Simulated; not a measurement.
Wanted: the native input for a run.

```yaml
Task: relaxation of cell and atoms
Functional: r2SCAN
Dispersion: D4
Potentials_or_basis: built-in PAW
Cutoff: "500 eV (not typed: the program's choice for these potentials)"
k_mesh: 8 × 8 × 7
Occupations: fermi-dirac, width 0.05 eV
Spin: no spin polarisation
```

Crystal: TePd.

```xyz
2
Lattice="4.0348 0.0000 0.0000 -2.0174 3.4942 0.0000 0.0000 0.0000 3.9377" Properties=species:S:1:pos:R:3 pbc="T T T"
Pd    0.0000    0.0000    0.0000
Te    2.0174    1.1647    1.9689
```

Measurements of this composition are mostly on another form, of space group No. 194.

These files were run (other wordings do the same):

input.yaml

```yaml
crystal:
  lattice:
    - [4.03477234, 0.0, 0.0]
    - [-2.01738617, 3.49421534, 0.0]
    - [0.0, 0.0, 3.9377379]
  atoms:
    - { symbol: Pd, position: [0.0, 0.0, 0.0] }
    - { symbol: Te, position: [0.6666666667, 0.3333333333, 0.5] }
hamiltonian:
  xc: r2scan
  pseudopotentials: { kind: paw }
  dispersion: d4
kpoints:
  mp_grid: { grid: [8, 8, 7] }
scf:
  occupations: { method: fermi_dirac, width: 0.05 }
output:
  forces: true
  stress: true
  eigenvalues: true
relax:
  f_tol: 0.01
  max_steps: 40
  cell: { stress_tol: 0.05 }
```

Potentials or basis: built-in PAW.

Launch:

```sh
$ dft run input.yaml --threads 2 --pin off --max-ram 5632MiB --backend cpu --events-out ev --progress --plain --runs-dir out
```

Results of the run:

```
Relaxed volume                         : 22.35 Å³/atom
Relaxed cell                           : a = 4.053 Å, b = 4.053 Å, c = 3.142 Å, α = 90.00°, β = 90.00°, γ = 120.00°
Space group after relaxing (to 0.05 Å) : P-6m2 (No. 187)
Energy gained by relaxing              : 338.6 meV/atom
Ionic steps                            : 10
Pressure after relaxing                : 0.0 GPa
Band gap on the k mesh                 : none (metal or under the smearing width)
```

Caveat: the volume moved by over 15 %; the plane-wave basis is chosen anew once the cell has moved, so the energies of steps on either side of that aren't comparable; pairwise dispersion overbinds metals, which lowers pressure and volume; the PAW data sets come from PBE, with cores solved anew for the run's functional, which leaves a small shift of forces and pressure.

Wall time 80 s on 2 threads of Arm Neoverse V1 (shared host), peak memory 0.46 GiB.
